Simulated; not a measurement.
Computed with an electronic-structure code, DFT PBE, scalar-relativistic, plane waves, PAW. All cells share a 420 eV cutoff and Γ-centred k meshes spaced about 0.3 Å⁻¹ or finer (0.25 for metals, 2π included). No spin polarisation.

A search over trial structures of TaW2N4 gave this relaxed cell.

```cif
data_structure
_symmetry_space_group_name_H-M 'C2/m'
_symmetry_Int_Tables_number 12
_cell_length_a 6.1072
_cell_length_b 5.9345
_cell_length_c 5.1619
_cell_angle_alpha 90.000
_cell_angle_beta 125.960
_cell_angle_gamma 90.000
_cell_volume 151.43
loop_
_atom_site_label
_atom_site_type_symbol
_atom_site_symmetry_multiplicity
_atom_site_Wyckoff_symbol
_atom_site_fract_x
_atom_site_fract_y
_atom_site_fract_z
_atom_site_occupancy
Ta1 Ta 2 c 0.00000 0.00000 0.50000 1
W1 W 4 g 0.00000 0.27398 0.00000 1
N1 N 4 i 0.26100 0.50000 0.98234 1
N2 N 4 f 0.75000 0.25000 0.50000 1
```

Question: Is it a true minimum?

Answer: As far as tested, yes. The phonons on a 2×2×2 q mesh of the computed 7-atom cell show no imaginary mode. (Phonon run: 8×8×8 k mesh, Gaussian smearing of 0.10 eV.) After random moves of the atoms it relaxes back. The optical modes at Γ run from 103 to 598 cm⁻¹, and the highest mode on the mesh lies at 732 cm⁻¹. Around Ta lie 6 N at 2.13–2.17 Å and 8 W at 2.92–3.05 Å; W is surrounded by 6 N at 2.09–2.15 Å, 1 W at 2.68 Å, 4 Ta at 2.92–3.05 Å and 2 W at 3.07 Å; N on a site of symmetry m is surrounded by 4 W at 2.13–2.15 Å and 1 Ta at 2.17 Å; N on a site of symmetry -1 is surrounded by 2 W at 2.09 Å and 2 Ta at 2.13 Å.

Spin–orbit coupling, which can matter for Ta and W, is left out. Phonons of metals hang on the k mesh and the smearing.

Wall times, where recorded: PBE cell relaxation (7 atoms), 2.3 min on one thread; PBE phonon run, 27 min on 3 threads. They ran on Intel Xeon Platinum 8259CL (Skylake/Cascade Lake). Launch command of the longer: `dft run input.yaml --threads 3 --pin off --max-ram 7680MiB --backend cpu --events-out ev --progress --plain --runs-dir out`. The times give a sense of scale, and aren't a controlled comparison. The hosts were shared, and the program was a development build.
